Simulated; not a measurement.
Structure: a free-standing 1T monolayer of HfTe2, at its r2SCAN minimum. In-plane lattice: a = 4.029 Å, b = 4.029 Å, γ = 120.0°; thickness between the outer nuclei 3.45 Å. Around Hf lie 6 Te at 2.90 Å; around Te lie 3 Hf at 2.90 Å.

```
CELL_PARAMETERS angstrom
4.02919 0.00000 0.00000
-2.01460 3.48938 0.00000
0.00000 0.00000 31.35191
ATOMIC_POSITIONS crystal
Hf 0.00000 0.00000 0.28706
Te 0.33333 0.66667 0.34205
Te 0.66667 0.33333 0.23208
```
Two periodic directions, a and b.

3 runs of the program on this cell differ in the functional (and in the settings that go with it). Levels are in eV from each run's valence top; v1 is the last filled band, c1 the first empty one.

Run A, mean stress -0.2 N/m (compression positive):

| point | v2 | v1 | c1 | c2 |
| --- | --- | --- | --- | --- |
| Γ | 0.00 | 0.00 | 0.87 | 0.87 |
| M | -2.04 | -1.45 | 0.14 | 2.32 |
| K | -2.41 | -2.41 | 1.50 | 2.17 |

Run B, mean stress -0.2 N/m (compression positive):

| point | v2 | v1 | c1 | c2 |
| --- | --- | --- | --- | --- |
| Γ | 0.00 | 0.00 | 1.22 | 1.22 |
| M | -2.21 | -1.58 | 0.37 | 2.79 |
| K | -2.59 | -2.59 | 1.87 | 2.61 |

Run C, mean stress -0.2 N/m (compression positive):

| point | v2 | v1 | c1 | c2 |
| --- | --- | --- | --- | --- |
| Γ | 0.00 | 0.00 | 0.64 | 0.64 |
| M | -1.97 | -1.38 | -0.11 | 2.02 |
| K | -2.31 | -2.31 | 1.17 | 1.86 |

Question: Match the runs to PBE, r2SCAN, HSE06.

Answer: A is r2SCAN, B is HSE06, C is PBE. In order of the gap: PBE none (overlap 0.11), r2SCAN 0.14, HSE06 0.37 eV.

Spin-unpolarised throughout. Whether this structure exists isn't addressed.

No spin-orbit coupling is included; it can move band edges with weight on the heavy atoms by tenths of an eV.

The program warns that its thresholds are loose for a hybrid's stress.

Where bands overlap, v1 and c1 are numbered by the electron count and aren't everywhere filled or empty.

Where bands overlap the cell is a metal at that level, and these k meshes limit energies, forces and stress. Overlaps of a few tenths of an eV in semilocal functionals can be an artefact that a hybrid or GW lifts.

The meshes of the hybrids are coarse, so their gaps aren't converged to the digits shown.

Wall time of the runs with 3 atoms in the input: PBE band structure, 11 s; r2SCAN single point, 20 s; PBE relaxation, 27 s; r2SCAN relaxation, 60 s; HSE06 single point, 4.2 min. They ran on 4 threads of AMD EPYC 7R43 (Zen 3). Launch command: `dft run input.yaml --threads 4 --pin off --max-ram 7372MiB --backend cpu --events-out ev --progress --plain --runs-dir out`. Each time covers all that its run computed. The hosts were shared, so the times are rough. The program was a development build.
